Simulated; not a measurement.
The calculation used DFT PBE, scalar-relativistic, plane waves, PAW. All cells share a 420 eV cutoff and Γ-centred k meshes spaced at most about 0.3 Å⁻¹ (about 0.25 or finer for metals, 2π included). No spin polarisation.

All energies are static (0 K, no zero-point motion).

Question: Order these relaxed structures of RbGe₂ by energy, lowest first, with the energy over the lowest of them.
A.

Space group I4/mmm (No. 139). a = 3.817 Å, b = 3.817 Å, c = 12.576 Å, α = 90.00°, β = 90.00°, γ = 90.00°
| atom | site | symmetry | x | y | z |
| --- | --- | --- | --- | --- | --- |
| Rb | 2a | 4/mmm | 0.0000 | 0.0000 | 0.0000 |
| Ge | 4d | -4m2 | 0.0000 | 0.5000 | 0.2500 |

B.

Space group Pmmm (No. 47). a = 3.347 Å, b = 4.983 Å, c = 6.114 Å, α = 90.00°, β = 90.00°, γ = 90.00°
| atom | site | symmetry | x | y | z |
| --- | --- | --- | --- | --- | --- |
| Rb | 1f | mmm | 0.5000 | 0.5000 | 0.0000 |
| Ge | 2n | m2m | 0.0000 | 0.7511 | 0.5000 |

C.

Space group P4/mmm (No. 123). a = 3.633 Å, b = 3.633 Å, c = 13.063 Å, α = 90.00°, β = 90.00°, γ = 90.00°
| atom | site | symmetry | x | y | z |
| --- | --- | --- | --- | --- | --- |
| Rb | 2h | 4mm | 0.5000 | 0.5000 | 0.2029 |
| Ge | 2g | 4mm | 0.0000 | 0.0000 | 0.5962 |
| Ge | 1d | 4/mmm | 0.5000 | 0.5000 | 0.5000 |
| Ge | 1a | 4/mmm | 0.0000 | 0.0000 | 0.0000 |

Answer: A (0 meV/atom), C (30 meV/atom), B (128 meV/atom). Counting Ge atoms around Rb (those within 1.25 times the shortest such distance or 1.15 times the sum of covalent radii): A has Rb 8; C has Rb 9; B has Rb 8. C holds Ge–Ge pairs (shortest 2.51 Å); B holds Ge–Ge chains (shortest 2.48 Å) (bonds between like non-metal atoms; other contacts aren't counted). All come from invented guesses. The lowest form computed isn't among them: it has the ThSi2 type, space group I4_1/amd (No. 141), 31.0 Å³/atom and lies 70 meV/atom below the best shown. Even the lowest of the cells shown lies +0.14 eV/atom against the elements.

Cells relaxed within their symmetry can be saddle points. Some candidate types were left out of the draw beforehand, so a known form may be missing.
